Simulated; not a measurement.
# Charge transition levels of O started on an As site in zincblende AlAs

Supercell of 64 atoms (a = 11.348 Å, b = 11.348 Å, c = 11.348 Å, α = 90.00°, β = 90.00°, γ = 90.00°), the single k point (¼, ¼, ¼) without its symmetry partners, the program with PAW and plane waves, without spin–orbit coupling. Each charge state was relaxed with PBEsol; other functionals are single points on PBEsol atoms; where several starts ran, each row takes the lowest. The valence top and gap of the host come from its small cell on a dense mesh, with the band extrema sought between the mesh points, lined up by the mean potential. Energies hold the monopole and alignment terms (assumed dielectric constant 10.1) and put the Fermi level at the host's valence top.

PBEsol (host gap 1.34 eV):

```csv
charge,energy less that of q = +1 (eV),moment (μB),nearest atoms to the placed atom or the middle of the vacant sites (Å)
+1,0.000,0 (no spin),"Al 2.14, Al 2.14, Al 2.14, Al 2.15"
0,0.732,1.0,"Al 2.06, Al 2.10, Al 2.12, Al 2.14"
−1,1.897,0 (no spin),"Al 2.01, Al 2.07, Al 2.09, Al 2.10"
```

(1) Where do the PBEsol transition levels lie? A level (q/q′) is [E(q′) − E(q)]/(q − q′).

HSE06 (host gap 2.09 eV):

```csv
charge,energy less that of q = +1 (eV),moment (μB),nearest atoms to the placed atom or the middle of the vacant sites (Å)
+1,0.000,0 (no spin),"Al 2.14, Al 2.14, Al 2.14, Al 2.15"
0,1.290,1.0,"Al 2.06, Al 2.10, Al 2.12, Al 2.14"
−1,3.064,0 (no spin),"Al 2.01, Al 2.07, Al 2.09, Al 2.10"
```

(2) Where do the HSE06 transition levels lie? A level (q/q′) is [E(q′) − E(q)]/(q − q′).

(3) By HSE06 the formation energies against the elements at the valence top are -1.68 eV (q = +1), -0.39 eV (q = 0), 1.39 eV (q = −1). Which of these states is stable with the Fermi level 1.04 eV above the valence top?

A level within a few tenths of an eV of an edge may be shallow, or near the edge only because that functional's gap is too small. A cell of this size at one k point can't place a shallow carrier.

Answers

(1) Among the charges computed, from the valence top: (+1/0) at 0.73 eV; (0/−1) at 1.16 eV.

(2) Among the charges computed, from the valence top: (+1/0) at 1.29 eV; (0/−1) at 1.77 eV.

(3) E(q) + q·E_F gives -0.64 eV (q = +1), -0.39 eV (q = 0), 0.35 eV (q = −1), so q = +1 (charges beyond the list could lie lower).

Oxygen on the As site behaves as a deep donor, not a shallow one: HSE06 puts (+1/0) somewhat above midgap, and the positive state is still lowest at the Fermi level considered. Oxygen brings one valence electron more than As, and since the bonding states derived from its 2p orbitals are already full, this electron has to go into a higher state. The electron probably enters an antibonding a₁ state with much of its weight on the neighbouring Al atoms. The listed Al–O distances shorten overall as electrons are added, which suggests that this state is bonding among the Al atoms, enough to outweigh its Al–O antibonding part. Even so, these distances remain long for Al–O bonds, as expected of a small atom in an As-sized site. HSE06 also places (0/−1) in the upper gap, so the centre could trap electrons in n-type material, with the neutral state stable between the two levels. Not shown is whether an off-centre oxygen, bound more tightly to fewer Al atoms, would favour the negative state and reverse this order, as is known for oxygen in GaAs.

Wall time of the runs: PBEsol single point (6 runs), 0.7 to 20 s each on 7 to 8 threads, plus one NVIDIA GB300 GPU for 4 of the runs; PBEsol relaxation (3 runs, 64 atoms), 4.9 to 8.8 s each on one NVIDIA GB200 or GB300 GPU, with 8 threads; HSE06 single point (9 runs), 3.9 s to 10 min each on 7 to 8 threads, plus one NVIDIA GB200 or GB300 GPU for 7 of the runs. They ran on 7 to 8 threads of Arm Neoverse V2 (where recorded), plus one NVIDIA GB200 or GB300 GPU for 14 of the runs. Each time covers all that its run computed. Some machines were shared with other jobs. The program was a development build.
